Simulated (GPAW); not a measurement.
TiTe in GPAW: convergence with plane-wave cutoff (eV)

Input of the first run (plane-wave cutoff (eV) 200); the others differ in this setting and in those tied to it:

Contents of run.py:

```python
from ase.dft.bandgap import bandgap
from ase.io import read, write
from ase.units import GPa
from gpaw import GPAW, PW

atoms = read('TiTe.xyz')

calc = GPAW(mode=PW(200),
            xc='PBE',
            kpts={'size': (7, 7, 7), 'gamma': True},
            occupations={'name': 'fermi-dirac', 'width': 0.05},
            nbands=19,
            convergence={'density': 1e-05, 'energy': 1e-05},
            maxiter=100,
            txt='gpaw.txt')
atoms.calc = calc
energy = atoms.get_potential_energy()
forces = atoms.get_forces()
stress = atoms.get_stress()
calc.write('gs.gpw')
write('result.traj', atoms)
print(f'Energy: {energy:.6f} eV')
print('Forces (eV/A):')
print(forces.round(4))
print('Stress (GPa):', (stress / GPa).round(3))
print('Fermi level:', round(calc.get_fermi_level(), 4), 'eV')
print(f'Gap: {bandgap(calc)[0]:.4f} eV, direct: {bandgap(calc, direct=True)[0]:.4f} eV')
```

The input TiTe.xyz:

```xyz
2
Lattice="0.0000000000 3.3105989600 3.3105989600 3.3105989600 0.0000000000 3.3105989600 3.3105989600 3.3105989600 0.0000000000" Properties=species:S:1:pos:R:3 pbc="T T T"
Ti     0.0000000000      0.0000000000      0.0000000000
Te     1.6552994800      1.6552994800      1.6552994800
```

Potentials or basis: GPAW PAW data sets (gpaw-data 1.2.1), pw.

The run is started by

```sh
$ OMP_NUM_THREADS=1 python run.py
```

The cell comes from a database or a generator and needn't be the stable form of this composition.

Hardware: 1 thread of Arm Neoverse V1, on a shared host.

Question: The values tried are 200, 250, 300, 350, 400, 500, 600, 800, 1000, loosest first. From which on does the pressure stay within 0.1 GPa of the tightest run that finished?

Answer: From 800 on.

```
plane-wave cutoff (eV)  energy less the tightest run, at zero smearing (meV/atom)  pressure (GPa)  SCF cycles  CPU time (s)  peak memory (GiB)
                   200                                                     454.01          -13.52          10           5.5               0.13
                   250                                                     250.00           -7.08          10           8.8               0.13
                   300                                                     182.39           -7.75          11           8.6               0.14
                   350                                                     103.54           -7.63          10            12               0.14
                   400                                                      55.56           -6.94          10            15               0.15
                   500                                                      32.82           -6.40          11            16               0.16
                   600                                                      21.92           -6.50          11            23               0.17
                   800                                                       3.41           -6.37          11            27               0.21
                  1000                                                       0.00           -6.28          11            49               0.24
```

Not settled before the last step: the energy (to 1 meV/atom). The tightest run that finished is the yardstick and may itself not be fully converged.

Spin-orbit coupling is left out, which matters for the levels of Te.
